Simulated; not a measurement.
# Two states of GdTl3

```
CELL_PARAMETERS angstrom
4.71269 0.00000 0.00000
-0.09996 -4.70746 0.00000
0.00000 0.00000 24.10554
ATOMIC_POSITIONS crystal
Gd 0.99848 0.04890 0.43632
Gd 0.97523 0.96899 0.64644
Tl 0.51052 0.46707 0.44013
Tl 0.48908 0.46056 0.64738
Tl 0.51081 0.03888 0.35262
Tl 0.46454 0.96945 0.54435
Tl 0.00301 0.47631 0.35373
Tl 0.02531 0.49647 0.53697
```

Single point with r2SCAN, with U_eff = 3.83 eV on Gd f (all-electron-ortho-atomic projectors), dipole correction along c. Cutoff 500 eV, PAW datasets, 4×4×1 (shifted by 0.5, 0.5, 0 steps) k mesh, cold filling (width 0.1057 eV).

State A: Gd1 up, Gd2 down (collinear spin). State B: Gd1 up, Gd2 up (collinear spin).

Problem. Which state is lower, and how do they differ?

Solution. State B is lower by 2.4 meV an atom at zero smearing. So small a gap isn't resolved on this mesh where a state is a metal.

| state | free energy (meV/atom) | largest moment in a small sphere (μB) | net moment (μB/cell) | gap on mesh (eV) | pressure (GPa) | largest force (eV/Å) |
| --- | --- | --- | --- | --- | --- | --- |
| A | 2.2 | 7.45 | 0.64 | metal | 0.9 | 2.71 |
| B | 0.0 | 7.47 | 16.13 | metal | 0.9 | 2.80 |

Origin: a slab in vacuum, so it need not be a known compound. Caveats: the exchange-correlation potential is rough where the density is thin; the k mesh is coarse if the cell is a metal; atoms or cell far from equilibrium; stress is the mean over slab and vacuum.

Run times: of two timed runs behind this (inputs of 8 atoms), the shorter needed 2.2 min of wall time and the longer 2.7 min, on 2 threads (processor not recorded). Launch command: `dft run input.yaml --threads 2 --pin off --max-ram 5120MiB --backend cpu --events-out ev --progress --plain --runs-dir out`. The program was a development build.
